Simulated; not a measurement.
Theory: DFT PBE, scalar-relativistic, plane waves, PAW. All cells share a 420 eV cutoff and Γ-centred k meshes spaced at most about 0.3 Å⁻¹ (about 0.25 or finer for metals, 2π included). No spin polarisation.

Each guess is relaxed in cell and atoms at zero pressure, on a coarse mesh first where it starts far from rest and then on a converged one. The steps can't lower the symmetry of the start, but it can rise. Energies are static (0 K, no zero-point motion).

Two unrelaxed guesses for Ga₂As:

A.

```yaml
crystal:
  lattice:
    - [0.00000, 3.97210, 3.97210]
    - [3.97210, 0.00000, 3.97210]
    - [3.97210, 3.97210, 0.00000]
  atoms:
    - { symbol: Ga, position: [0.12500, 0.12500, 0.12500] }
    - { symbol: Ga, position: [0.62500, 0.12500, 0.12500] }
    - { symbol: Ga, position: [0.12500, 0.12500, 0.62500] }
    - { symbol: Ga, position: [0.12500, 0.62500, 0.12500] }
    - { symbol: As, position: [0.50000, 0.50000, 0.50000] }
    - { symbol: As, position: [0.75000, 0.75000, 0.75000] }
```

B.

```yaml
crystal:
  lattice:
    - [3.89492, 0.00000, 0.00000]
    - [-1.94746, 3.37310, 0.00000]
    - [0.00000, 0.00000, 5.62640]
  atoms:
    - { symbol: Ga, position: [0.66667, 0.33333, 0.00000] }
    - { symbol: Ga, position: [0.33333, 0.66667, 0.50000] }
    - { symbol: As, position: [0.00000, 0.00000, 0.50000] }
```

Task: Where do they end, and which end is lower?

Result: B ends lower, by 146 meV/atom. A: Fd-3m at 20.9 Å³/atom → Fd-3m (cubic Laves (C15) type) at 19.8 Å³/atom; B: P-6m2 at 24.6 Å³/atom → P-6m2 at 22.3 Å³/atom. Counting As atoms around Ga (those within 1.25 times the shortest such distance or 1.15 times the sum of covalent radii; the shortest distance is added where it is long for a bond; a slash parts the counts of unlike sites), the end of A has Ga 6 from 3.2 Å and the end of B has Ga 3/6 from 3.2 Å. End of A. Conventional cell: a = 7.800 Å. Around Ga lie 6 Ga at 2.76 Å and 6 As at 3.23 Å; As is surrounded by 12 Ga at 3.23 Å and 4 As at 3.38 Å. End of B. Conventional cell: a = 4.373 Å, c = 4.033 Å. Ga on its first site is surrounded by 6 Ga at 3.23 Å and 6 As at 3.23 Å; Ga on its second site is surrounded by 3 As at 2.52 Å and 6 Ga at 3.23 Å; around As lie 3 Ga at 2.52 Å and 6 Ga at 3.23 Å.

Cells without such a test can be saddle points. Shaken at random and relaxed again, the end of B falls into a cell with space group Aem2 (No. 39), 172 meV/atom lower, so it is a saddle point or a shallow minimum. Neither end is the lowest form computed: that has space group C2/m (No. 12) and lies 180 meV/atom below the better end. Even the lowest of the cells shown lies +0.15 eV/atom against the elements. In P-6m2 an odd number of electrons in the primitive cell allows no gap without spin; a larger cell or a magnetic state could open one. Some types were kept out of the candidates beforehand, so the set may lack a known form.
